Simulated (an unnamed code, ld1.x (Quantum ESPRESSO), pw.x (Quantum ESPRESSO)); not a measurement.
# Equation-of-state test of one TM potential (B)

ld1.x (Quantum ESPRESSO) 7.5 input, shortened:

```
&input
   title='B', zed=5., rel=1, dft='PBE', iswitch=3,
   config='[He] 2s2 2p1 3d-2'
 /
 &inputp
   pseudotype=2, tm=.true., lloc=-2, rcloc=1.70,
   nlcc=.false.
 /
3
2S  1  0   2.00   0.00  1.20  1.20  0.0
2P  2  1   1.00   0.00  3.50  3.50  0.0
3D  3  2  -2.00   0.35  3.00  3.00  0.0
 &test
   configts(1)='2s2 2p1'
 /
```

Crystal test: fcc B in pw.x 7.5, no spin, 18³ k-points, Fermi–Dirac smearing 0.01 Ry, cutoffs 70/280 Ry. The reference is all-electron LAPW (unnamed code) with the same functional, mesh and smearing; V0 and B0 come from Birch–Murnaghan fits to the pressures at five volumes. Errors are pseudo minus all-electron; Δ is the rms difference of the E(V) curves that follow from these fits, minima aligned, over ±6 % about the mean V0. Mesh and smearing are coarse, so the numbers serve the comparison and aren't converged zero-temperature values; the lattice is a test structure that the element need not adopt.

All-electron: a0 = 2.867 Å (V0 = 5.89 Å³/atom), B0 = 270.8 GPa.

How far does the potential miss the all-electron equation of state?

mean pressure error (GPa): -57.82. The pressure does not cross zero within the volumes sampled, so no fit is given. The largest radius (3.50 bohr) exceeds half the bond length (1.92 bohr), so the spheres overlap, which is one possible source of error among others. This is a poor potential for the solid. Atomic configuration tests: 1 of 7 tests not solved or not reliable.

```
V (Å³/atom)  P all-electron (GPa)  P pseudo (GPa)
      5.603                 14.83          -57.13
      5.751                  6.76          -57.31
      5.898                 -0.40          -57.44
      6.045                 -6.74          -57.53
      6.193                -12.37          -57.59
```

At the middle volume, how do free energy and pressure move when the wave cutoff is lowered (ecutrho kept at four times it)?

```
cutoff (Ry)  shift of F (meV/atom)  shift of P (GPa)
         32                  +15.5             +0.07
         42                  +13.5             -0.22
         56                   +4.5             -0.39
```

Input at the middle volume:

```
&control
  calculation='scf', prefix='x', pseudo_dir='./', outdir='./tmp', tstress=.true., disk_io='none'
/
&system
  ibrav=0, nat=1, ntyp=1, ecutwfc=70, ecutrho=280, nbnd=8,
  occupations='smearing', smearing='fd', degauss=0.01
/
&electrons
  conv_thr=1e-09, mixing_beta=0.4, electron_maxstep=70
/
ATOMIC_SPECIES
B 1.0 B.UPF
CELL_PARAMETERS angstrom
  0.00000000 1.43403007 1.43403007
  1.43403007 0.00000000 1.43403007
  1.43403007 1.43403007 0.00000000
ATOMIC_POSITIONS crystal
B 0.0000 0.0000 0.0000
K_POINTS automatic
18 18 18 0 0 0
```

```bash
pw.x < B.scf.in > B.scf.out
```

Lines of the output:

```
Message from routine setup:
     using ibrav=0 with symmetry is DISCOURAGED, use correct ibrav instead
     lattice parameter (alat)  =       3.8324  a.u.
     unit-cell volume          =      39.8017 (a.u.)^3
     number of electrons       =         3.00
     number of Kohn-Sham states=            8
     kinetic-energy cutoff     =      70.0000  Ry
     charge density cutoff     =     280.0000  Ry
     scf convergence threshold =      1.0E-09
     Exchange-correlation= PBE
     number of k points=   195  Fermi-Dirac smearing, width (Ry)=  0.0100
     iteration #  1     ecut=    70.00 Ry     beta= 0.40
     total energy              =      -5.55305442 Ry
     estimated scf accuracy    <       0.00509791 Ry
     iteration #  2     ecut=    70.00 Ry     beta= 0.40
     total energy              =      -5.55348440 Ry
     estimated scf accuracy    <       0.00180588 Ry
     iteration #  3     ecut=    70.00 Ry     beta= 0.40
     total energy              =      -5.55352096 Ry
     estimated scf accuracy    <       0.00000123 Ry
     iteration #  4     ecut=    70.00 Ry     beta= 0.40
     total energy              =      -5.55352142 Ry
     estimated scf accuracy    <       0.00000019 Ry
     iteration #  5     ecut=    70.00 Ry     beta= 0.40
     the Fermi energy is    14.3208 ev
!    total energy              =      -5.55352142 Ry
     estimated scf accuracy    <          2.9E-10 Ry
     smearing contrib. (-TS)   =      -0.00089725 Ry
     The total energy is F=E-TS. E is the sum of the following terms:
     one-electron contribution =       4.24491380 Ry
     hartree contribution      =       0.01221294 Ry
     xc contribution           =      -2.19629804 Ry
     ewald contribution        =      -7.61345288 Ry
     convergence has been achieved in   5 iterations
          total   stress  (Ry/bohr**3)                   (kbar)     P=     -574.41
     Message from routine punch:
     Nothing written, as per user request (disk_io='none')
```

The run at the middle volume (195 k-points, 5 iterations) took about 5.9 s on one core of a shared host (Neoverse-V2, 192 threads, 742 GiB, load 95).
